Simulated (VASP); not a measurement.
## HRh: relaxation of cell and atoms with revPBE+D3

Crystal: HRh.

```
H Rh
1.0
     0.00000    2.07553    2.07553
     2.07553    0.00000    2.07553
     2.07553    2.07553    0.00000
H Rh
1 1
Cartesian
  0.0000 0.0000 0.0000
  3.1133 3.1133 3.1133
```

The cell was built by a generator and needn't be a form met in nature.

```yaml
Program: VASP 6.6.1
Task: relaxation of cell and atoms
Functional: revPBE
Dispersion: D3
Potentials_or_basis: VASP PAW PBE potentials, release 64 (H, Rh_pv)
Cutoff: 600 eV
k_mesh: 11 × 11 × 11
Occupations: fermi-dirac, width 0.05 eV
Spin: no spin polarisation
Further_INCAR_settings: ALGO = Normal; EDIFF = 1e-07; IBRION = 2; EDIFFG = -0.01; NSW = 40; ISIF = 3
```

```yaml
Relaxed_volume: 8.52 Å³/atom
Relaxed_cell: a = 2.888 Å, b = 2.888 Å, c = 2.888 Å, α = 60.00°, β = 60.00°, γ = 60.00°
Space_group_after_relaxing_to_0.05_Å: F-43m (No. 216)
Energy_gained_by_relaxing: 12.3 meV/atom
Ionic_steps: 3
Pressure_after_relaxing: 0.0 GPa
Band_gap_on_the_k_mesh: none (metal or under the smearing width)
Dispersion_energy_per_atom: -0.512 eV
```

The path:
| step | energy change (eV) | largest force (eV/Å) | pressure (GPa) | volume (Å³) |
| --- | --- | --- | --- | --- |
| 1 | 0.0000 | 0.0000 | -8.83 | 17.88 |
| 2 | -0.0184 | 0.0000 | 5.21 | 16.64 |
| 3 | -0.0246 | 0.0000 | 0.00 | 17.03 |

Final structure:
```xyz
2
Lattice="0.0000 2.0422 2.0422 2.0422 0.0000 2.0422 2.0422 2.0422 0.0000" Properties=species:S:1:pos:R:3 pbc="T T T"
H     0.0000    0.0000    0.0000
Rh    3.0633    3.0633    3.0633
```

Levels at points of the mesh, in eV from the Fermi level:
| k point | band 6 | band 7 | band 8 | band 9 | band 10 | band 11 |
| --- | --- | --- | --- | --- | --- | --- |
| (0.00, 0.00, 0.00) | -2.87 | -2.87 | -1.00 | -1.00 | 7.21 | 19.04 |

Wall time 13 s on 1 thread of Intel(R) Xeon(R) 6975P-C (Granite Rapids), with other jobs on the host, peak memory 0.17 GiB.

Caveat: the PAW data sets were made with another functional, which shifts forces and pressure a little; pairwise dispersion overbinds metals, which lowers pressure and volume.
